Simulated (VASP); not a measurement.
## VASP 6.6.1 run: AgI

INCAR

```
BMIX = 0.0001
IBRION = -1
NELM = 88
SIGMA = 0.02
ISMEAR = -1
EDIFF = 1E-7
ISIF = 2
IMIX = 1
ENCUT = 520
LCHARG = .FALSE.
AMIX = 2
GGA = PE
PREC = Accurate
NSW = 0
LWAVE = .FALSE.
LREAL = .FALSE.
NBANDS = 16
LASPH = .TRUE.
```

KPOINTS

```
KPOINTS created by Atomic Simulation Environment
0
Gamma
8 8 8
0 0 0
```

POSCAR

```
Ag I
 1.0000000000000000
    -0.0063292771000000    3.0562241797000000    3.0562241797000000
     3.0562241797000000   -0.0063292771000000    3.0562241797000000
     3.0562241797000000    3.0562241797000000   -0.0063292771000000
 Ag  I
   1   1
Cartesian
  0.0000000000000000  0.0000000000000000  0.0000000000000000
  3.0530595411500006  3.0530595411500010  3.0530595411500010
```

The recommended PBE PAW datasets give the neutral cell 18 valence electrons.

Command

```
mpirun -np 1 vasp_std
```

OSZICAR

```
N       E                     dE             d eps       ncg     rms          rms(c)
DAV:   1     0.902129047978E+02    0.90213E+02   -0.79480E+03  2120   0.969E+02
DAV:   2    -0.158954915058E+01   -0.91802E+02   -0.85321E+02  2600   0.199E+02
DAV:   3    -0.465407302611E+01   -0.30645E+01   -0.30586E+01  2536   0.374E+01
DAV:   4    -0.469136150884E+01   -0.37288E-01   -0.37287E-01  2928   0.405E+00
DAV:   5    -0.469180451137E+01   -0.44300E-03   -0.44300E-03  2664   0.331E-01    0.520E+00
DAV:   6    -0.639089264220E+01   -0.16991E+01   -0.76305E+00  2328   0.410E+01    0.928E+00
DAV:   7    -0.686418709681E+02   -0.62251E+02   -0.21736E+02  2584   0.130E+02    0.613E+01
DAV:   8    -0.300584259530E+04   -0.29372E+04   -0.20332E+04  3992   0.882E+02    0.337E+03
DAV:   9    -0.129956018673E+05   -0.99898E+04   -0.92507E+04  3120   0.166E+03    0.675E+03
DAV:  10    -0.279298134029E+05   -0.14934E+05   -0.13587E+05  4136   0.979E+02    0.999E+03
```

Standard output (part)

```
POSCAR found type information on POSCAR AgI
 POSCAR found :  2 types and       2 ions
 LDA part: xc-table for (Slater+PW92), standard interpolation
 POSCAR, INCAR and KPOINTS ok, starting setup
 WAVECAR not read
 entering main loop
|     EEEEEEE  RRRRRR   RRRRRR   OOOOOOO  RRRRRR      ###     ###     ###     |
|     E        R     R  R     R  O     O  R     R     ###     ###     ###     |
|     E        R     R  R     R  O     O  R     R     ###     ###     ###     |
|     EEEEE    RRRRRR   RRRRRR   O     O  RRRRRR       #       #       #      |
|     E        R    R   R    R   O     O  R    R      ###     ###     ###     |
|     EEEEEEE  R     R  R     R  OOOOOOO  R     R     ###     ###     ###     |
|     ERROR FEXCP: supplied Exchange-correletion table                        |
|      is too small, maximal index : 4131                                     |
|       ---->  I REFUSE TO CONTINUE WITH THIS SICK JOB ... BYE!!! <----       |
```

VASP stopped with an error.

The fault: mixing far too strong.

The run took about 34 s on one core of a shared host (Intel Xeon Platinum 8488C) and held 0.21 GiB at most.
